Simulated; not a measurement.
Computed with an electronic-structure code, DFT PBE, scalar-relativistic, plane waves, PAW. Settings: cutoff 420 eV, Γ-centred meshes spaced at most about 0.3 Å⁻¹, and about 0.25 Å⁻¹ or finer for metals (2π included), Gaussian smearing. No spin polarisation.

These are static total energies at zero pressure.

Question: Which of these relaxed structures of Ba2TeMo2 is the lowest in energy?
A.

```
CELL_PARAMETERS angstrom
-1.81927 1.81927 10.88381
1.81927 -1.81927 10.88381
1.81927 1.81927 -10.88381
ATOMIC_POSITIONS crystal
Ba 0.60928 0.60928 0.00000
Ba 0.39072 0.39072 0.00000
Te 0.00000 0.00000 0.00000
Mo 0.23507 0.23507 0.00000
Mo 0.76493 0.76493 0.00000
```

B.

```
CELL_PARAMETERS angstrom
1.99062 -7.32847 0.00000
1.99062 7.32847 0.00000
0.00000 0.00000 5.14983
ATOMIC_POSITIONS crystal
Ba 0.36870 0.63130 0.50000
Ba 0.63130 0.36870 0.50000
Te 0.00000 0.00000 0.00000
Mo 0.20024 0.79976 0.00000
Mo 0.79976 0.20024 0.00000
```

Answer: A. The other, B, lies 66 meV/atom higher. Forms: A I4/mmm; B Cmmm. Counting Ba or Mo atoms around Te (for each partner element, those within 1.25 times its shortest distance or 1.15 times the sum of covalent radii, where it is the nearest in units of that sum or under 1.3): A has Te 8; B has Te 10. Both come from invented guesses. Even the lowest of the cells shown lies +0.06 eV/atom against the elements.

These runs have no spin–orbit coupling, which can matter for Te. Cells relaxed within their symmetry can be saddle points. Some candidate types were left out of the draw beforehand, so a known form may be missing.
